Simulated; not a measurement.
Co3Sn2S2: reading a single point

```xyz
7
Lattice="5.3687 0.0082 0.0724 2.6362 4.6346 0.0682 2.6910 1.5571 4.5170" Properties=species:S:1:pos:R:3 pbc="T T T"
Sn    5.3788    3.0895    2.3529
S     2.2985    1.2793    0.9644
S     8.3284    4.7105    3.8116
Sn   10.5575    6.1792    4.6198
Co    7.8819    3.2008    2.3149
Co    3.9763    0.7965    2.2092
Co    4.0292    2.4550    0.0953
```

Level: PBE, collinear spin; 420 eV; 4×4×4 (shifted by 0.5, 0.5, 0.5 steps) mesh; fermi-dirac occupations (width 0.1 eV); the program, fixed geometry.

No atom carries over 0.3 μB, and the net moment is 0.73 μB a cell; the state need not be the lowest.

**Question.** What is the formation energy?

**Answer.** -0.22 eV an atom against the elements' usual phases (free molecules for gases, crystals otherwise, with no correction for O₂ or N₂), so it is bound against them; other compounds may still compete. Relaxing would lower it.

**Question.** Give the Bader charges.

**Answer.** Bader charges in e: Co +0.05, Sn +0.64, S -0.73 to -0.69. In the mean Sn gives up most and S takes most.

**Question.** Is there a gap?

**Answer.** It is a metal, with about 4.3 states/eV a cell as the mean within 0.25 eV of the Fermi level, mostly Co d (73 %) and S p (13 %).

**Question.** What does the stress say?

**Answer.** The pressure is 1.2 GPa (compression positive), so with the atoms held at these fractions the cell would first expand; the forces are large, so a full relaxation may end otherwise. The principal stresses -4.3, -1.6, 9.4 GPa differ, so its shape would change too.

**Question.** Where is the largest force?

**Answer.** The largest is on S3: 3.66 eV/Å, components (1.72, 1.79, -2.68). It makes 151° with the line to a nearest neighbour, Co7 at 1.93 Å, pointing away from it.

Origin: a cell with some sites substituted, so it need not be a known compound. Caveats: the k mesh is coarse if the cell is a metal; atoms or cell far from equilibrium.

Run time, from a saved density: 3.5 min on 1 thread of Arm Neoverse V1, with other jobs on the host, peak memory 0.58 GiB. The time holds forces, stress, Bader, DOS, ELF.
